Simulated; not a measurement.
7 guesses for Al₂GaP₃ and where they end

Computed with an electronic-structure code, DFT PBE, scalar-relativistic, plane waves, PAW. Settings: cutoff 420 eV, Γ-centred meshes spaced at most about 0.3 Å⁻¹, and about 0.25 Å⁻¹ or finer for metals (2π included), Gaussian smearing. No spin polarisation in the final relaxations.

Each guess was relaxed in cell and atoms at zero pressure, within the symmetry of its start. These are static total energies at zero pressure. Coordination counts P atoms around Al and Ga (those within 1.25 times the shortest such distance or 1.15 times the sum of covalent radii, 1.27 where that leaves under three; the shortest distance is added where it exceeds 1.18 times the sum of covalent radii; a slash parts the counts of unlike sites).

```tsv
guess	made from	start group	V start (Å³/atom)	end group	V end (Å³/atom)	coordination at the end	gap on mesh (eV)	E over the lowest end (meV/atom)
1	Mg3HgAu2 type	P4/mmm	17.1	P4/mmm	16.6	Al 8, Ga 8 from 3.1 Å	0	248
2	Ce2CuGe3 type	P-6m2	17.5	P-6m2	17.3	Al 9 from 2.8 Å, Ga 3	0	451
3	Zr2MnFe3 type	R-3m	20.6	R-3m	17.5	Al 6 from 2.9 Å, Ga 6 from 2.9 Å	0	513
4	random cell	P-3m1	19.9	P6/mmm	16.9	Al 6 from 2.8 Å, Ga 12 from 3.4 Å	0	382
5	random cell	P6/mmm	17.9	P6/mmm	29.8	Al 6 from 3.6 Å, Ga 6	0	1128
6	MnAl2Cr3 type	P4mm	19.0	P4mm	17.1	Al 5/6, Ga 5	0	0
7	GdAl3Pd2 type	P6/mmm	18.6	?	?	?	?	?
```

Guess 7 as it starts:

```
Al Ga P
1.0
     5.49099    0.00000    0.00000
    -2.74550    4.75534    0.00000
     0.00000    0.00000    4.27078
Al Ga P
2 1 3
Direct
  0.33333 0.66667 0.00000
  0.66667 0.33333 0.00000
  0.00000 0.00000 0.00000
  0.50000 0.00000 0.50000
  0.50000 0.50000 0.50000
  0.00000 0.50000 0.50000
```

Question: Fill in the missing row: what does this guess relax into, and where does it rank?

Answer: It ends in space group P6/mmm (No. 191), with a = 5.300 Å, c = 4.240 Å, 17.2 Å³/atom and no gap. It lies 0.40 eV/atom over the lowest end, above guess 4 and below guess 2. Counting P atoms around Al and Ga, this end has Al 6, Ga 12 from 3.4 Å and the lowest (guess 6) has Al 5/6, Ga 5. The lowest (guess 6) holds P–P pairs (shortest 2.37 Å); in this end the shortest P–P distance is 2.65 Å, near bonding range too.

```
Al Ga P
1.0
     5.30049    0.00000    0.00000
    -2.65024    4.59036    0.00000
     0.00000    0.00000    4.24028
Al Ga P
2 1 3
Direct
  0.33333 0.66667 0.00000
  0.66667 0.33333 0.00000
  0.00000 0.00000 0.00000
  0.50000 0.00000 0.50000
  0.50000 0.50000 0.50000
  0.00000 0.50000 0.50000
```

Energies over the elements count from the elements' standard structures at the same level, with no fitted energy shifts. The references include black phosphorus.

Question: Is the lowest end bound against the elements?

Answer: Yes: its formation energy is −0.15 eV/atom. It lies below the elements, which doesn't yet make it stable against other compounds or structures.

The reference form of P is held partly by dispersion forces, which this level lacks. Cells relaxed within their symmetry can be saddle points. A lower structure may well exist outside this small set. Some types were kept out of the candidates beforehand, so the set may lack a known form.

Time and hardware: 7 of the runs behind this (PBE cell relaxation; inputs of 6 atoms) took 90 s to 13 min of wall time each (median 4.6 min), on one thread of Intel Xeon at 2.5 GHz (Skylake/Cascade Lake). Launch command: `dft run input.yaml --threads 1 --pin off --max-ram 2560MiB --backend cpu --events-out ev --progress --plain --runs-dir out`. The hosts were shared, and the program was a development build.
